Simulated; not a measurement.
The calculation used an electronic-structure code, DFT PBE, scalar-relativistic, plane waves, PAW. All cells share a 420 eV cutoff and Γ-centred k meshes spaced at most about 0.3 Å⁻¹ (about 0.25 or finer for metals, 2π included). No spin polarisation in the final relaxations.

All energies are static (0 K, no zero-point motion). All come from trial cells, and lower structures may exist.

Task: Order these relaxed structures of SnGe5Te6 by energy, lowest first, with the energy over the lowest of them.
A.

```cif
data_structure
_symmetry_space_group_name_H-M 'P-3m1'
_symmetry_Int_Tables_number 164
_cell_length_a 4.2925
_cell_length_b 4.2925
_cell_length_c 21.1020
_cell_angle_alpha 90.000
_cell_angle_beta 90.000
_cell_angle_gamma 120.000
_cell_volume 336.73
loop_
_atom_site_label
_atom_site_type_symbol
_atom_site_symmetry_multiplicity
_atom_site_Wyckoff_symbol
_atom_site_fract_x
_atom_site_fract_y
_atom_site_fract_z
_atom_site_occupancy
Sn1 Sn 1 b 0.00000 0.00000 0.50000 1
Ge1 Ge 2 d 0.33333 0.66667 0.83709 1
Ge2 Ge 2 d 0.66667 0.33333 0.67437 1
Ge3 Ge 1 a 0.00000 0.00000 0.00000 1
Te1 Te 2 c 0.00000 0.00000 0.75563 1
Te2 Te 2 d 0.33333 0.66667 0.59352 1
Te3 Te 2 d 0.33333 0.66667 0.08151 1
```

B.

```cif
data_structure
_symmetry_space_group_name_H-M 'P4/mmm'
_symmetry_Int_Tables_number 123
_cell_length_a 4.3051
_cell_length_b 4.3051
_cell_length_c 18.2403
_cell_angle_alpha 90.000
_cell_angle_beta 90.000
_cell_angle_gamma 90.000
_cell_volume 338.07
loop_
_atom_site_label
_atom_site_type_symbol
_atom_site_symmetry_multiplicity
_atom_site_Wyckoff_symbol
_atom_site_fract_x
_atom_site_fract_y
_atom_site_fract_z
_atom_site_occupancy
Sn1 Sn 1 d 0.50000 0.50000 0.50000 1
Ge1 Ge 1 a 0.00000 0.00000 0.00000 1
Ge2 Ge 2 h 0.50000 0.50000 0.16478 1
Ge3 Ge 2 g 0.00000 0.00000 0.32912 1
Te1 Te 2 g 0.00000 0.00000 0.16570 1
Te2 Te 2 h 0.50000 0.50000 0.32698 1
Te3 Te 1 b 0.00000 0.00000 0.50000 1
Te4 Te 1 c 0.50000 0.50000 0.00000 1
```

Result: A (0 meV/atom), B (11 meV/atom). Forms: A Sn and Ge ordered on rock salt sites, P-3m1; B Sn and Ge ordered on rock salt sites, P4/mmm. Counting Ge or Te atoms around Sn (for each partner element, those within 1.25 times its shortest distance or 1.15 times the sum of covalent radii, where it is the nearest in units of that sum or under 1.3): A has Sn 6; B has Sn 6.

These runs have no spin–orbit coupling, which can matter for Te. Cells relaxed within their symmetry can be saddle points. Some structure types and database cells were kept out of the candidates from the start, so a known form may be missing.

Of two of the runs behind this (PBE cell relaxation; inputs of 12 atoms), the shorter took 9.6 min of wall time and the longer 13 min, on one thread of Intel Xeon at 2.5 GHz (Skylake/Cascade Lake). Launch command: `dft run input.yaml --threads 1 --pin off --max-ram 2560MiB --backend cpu --events-out ev --progress --plain --runs-dir out`. The hosts were shared, and the program was a development build.
